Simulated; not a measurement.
Level of theory: DFT PBE, scalar-relativistic, plane waves, PAW. All cells share a 420 eV cutoff and Γ-centred k meshes spaced at most about 0.3 Å⁻¹ (about 0.25 or finer for metals, 2π included). No spin polarisation.

Each guess is relaxed in cell and atoms at zero pressure, on a coarse mesh first where it starts far from rest and then on a converged one. The steps can't lower the symmetry of the start, but it can rise. Energies are static (0 K, no zero-point motion).

Two unrelaxed guesses for TeAs3F:

Guess 1.

```
CELL_PARAMETERS angstrom
4.01037 0.00000 0.00000
-2.00519 3.47309 0.00000
0.00000 0.00000 8.07042
ATOMIC_POSITIONS crystal
Te 0.00000 0.00000 0.00000
As 0.00000 0.00000 0.68461
As 0.00000 0.00000 0.31539
As 0.66667 0.33333 0.50000
F 0.33333 0.66667 0.50000
```

Guess 2.

```
CELL_PARAMETERS angstrom
4.67081 0.00000 0.00000
0.00000 4.67081 0.00000
0.00000 0.00000 4.67081
ATOMIC_POSITIONS crystal
Te 0.50000 0.50000 0.50000
As 0.50000 0.00000 0.00000
As 0.00000 0.50000 0.00000
As 0.00000 0.00000 0.50000
F 0.00000 0.00000 0.00000
```

Question: Do they relax into the same structure? If not, which is lower?

Answer: No. Guess 1 ends lower, by 0.33 eV/atom. Guess 1: P-6m2 at 22.5 Å³/atom → P-6m2 at 25.6 Å³/atom; Guess 2: Pm-3m at 20.4 Å³/atom → Pm-3m (antiperovskite type) at 20.6 Å³/atom. Counting As or Te atoms around F (for each partner element, those within 1.25 times its shortest distance or 1.15 times the sum of covalent radii, where it is the nearest in units of that sum or under 1.3; a plus sign parts groups by distance over the sum of covalent radii; the shortest distance is added where it exceeds 1.18 times the sum of covalent radii), the end of guess 1 has F 3+6 from 2.5 Å and the end of guess 2 has F 6 from 2.3 Å. End of guess 1. Conventional cell: a = 4.304 Å, c = 7.973 Å. Te is surrounded by 2 As at 2.64 Å; around As on a site of symmetry 3m lie 1 Te at 2.64 Å, 4 As at 2.70–2.83 Å and 3 F at 2.83 Å; around F lie 3 As at 2.48 Å and 6 As at 2.83 Å (long against the sum of covalent radii); 1 more site not described. End of guess 2. Conventional cell: a = 4.689 Å. Te is surrounded by 12 As at 3.32 Å; As is surrounded by 2 F at 2.34 Å, 4 Te at 3.32 Å and 8 As at 3.32 Å; around F lie 6 As at 2.34 Å.

Ends held by symmetry can be saddle points. Neither end is the lowest form computed: that has space group P4mm (No. 99) and lies 105 meV/atom below the better end. Even the lowest of the cells shown lies +0.03 eV/atom against the elements. Spin–orbit coupling, which can matter for Te, is left out. Some candidate types were left out of the draw beforehand, so a known form may be missing.
